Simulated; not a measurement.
The calculation used DFT PBE, scalar-relativistic, plane waves, PAW. All cells share a 420 eV cutoff and Γ-centred k meshes spaced at most about 0.3 Å⁻¹ (about 0.25 or finer for metals, 2π included). No spin polarisation.

Each guess is relaxed in cell and atoms at zero pressure, on a coarse mesh first where it starts far from rest and then on a converged one. The steps can't lower the symmetry of the start, but it can rise. Energies are static (0 K, no zero-point motion).

Two unrelaxed guesses for Zr3B:

Guess 1.

```cif
data_structure
_symmetry_space_group_name_H-M 'I4/mmm'
_symmetry_Int_Tables_number 139
_cell_length_a 4.5707
_cell_length_b 4.5707
_cell_length_c 5.8182
_cell_angle_alpha 90.000
_cell_angle_beta 90.000
_cell_angle_gamma 90.000
_cell_volume 121.55
loop_
_atom_site_label
_atom_site_type_symbol
_atom_site_symmetry_multiplicity
_atom_site_Wyckoff_symbol
_atom_site_fract_x
_atom_site_fract_y
_atom_site_fract_z
_atom_site_occupancy
Zr1 Zr 4 c 0.00000 0.50000 0.00000 1
Zr2 Zr 2 a 0.00000 0.00000 0.00000 1
B1 B 2 b 0.00000 0.00000 0.50000 1
```

Guess 2.

```cif
data_structure
_symmetry_space_group_name_H-M 'Im-3m'
_symmetry_Int_Tables_number 229
_cell_length_a 5.2296
_cell_length_b 5.2296
_cell_length_c 5.2296
_cell_angle_alpha 90.000
_cell_angle_beta 90.000
_cell_angle_gamma 90.000
_cell_volume 143.02
loop_
_atom_site_label
_atom_site_type_symbol
_atom_site_symmetry_multiplicity
_atom_site_Wyckoff_symbol
_atom_site_fract_x
_atom_site_fract_y
_atom_site_fract_z
_atom_site_occupancy
Zr1 Zr 6 b 0.50000 0.00000 0.00000 1
B1 B 2 a 0.00000 0.00000 0.00000 1
```

**Question.** Where do they end, and which end is lower?

**Answer.** Both fall into one structure. Guess 1: I4/mmm at 15.2 Å³/atom → Im-3m at 19.7 Å³/atom; Guess 2: Im-3m at 17.9 Å³/atom → Im-3m at 19.7 Å³/atom. Conventional cell: a = 5.403 Å. Around Zr lie 2 B at 2.70 Å, 4 Zr at 2.70 Å, 4 B at 3.82 Å and 8 Zr at 3.82 Å; B has 6 Zr at 2.70 Å.

```
Zr B
1.0
    -2.70153    2.70153    2.70153
     2.70153   -2.70153    2.70153
     2.70153    2.70153   -2.70153
Zr B
3 1
Direct
  0.00000 0.50000 0.50000
  0.50000 0.00000 0.50000
  0.50000 0.50000 0.00000
  0.00000 0.00000 0.00000
```

Ends held by symmetry can be saddle points. This end isn't the lowest form computed: that has the anti-AlF3 type, space group R-3c (No. 167) and lies 1.00 eV/atom below it. Even the lowest of the cells shown lies +0.83 eV/atom against the elements. Some types were kept out of the candidates beforehand, so the set may lack a known form.
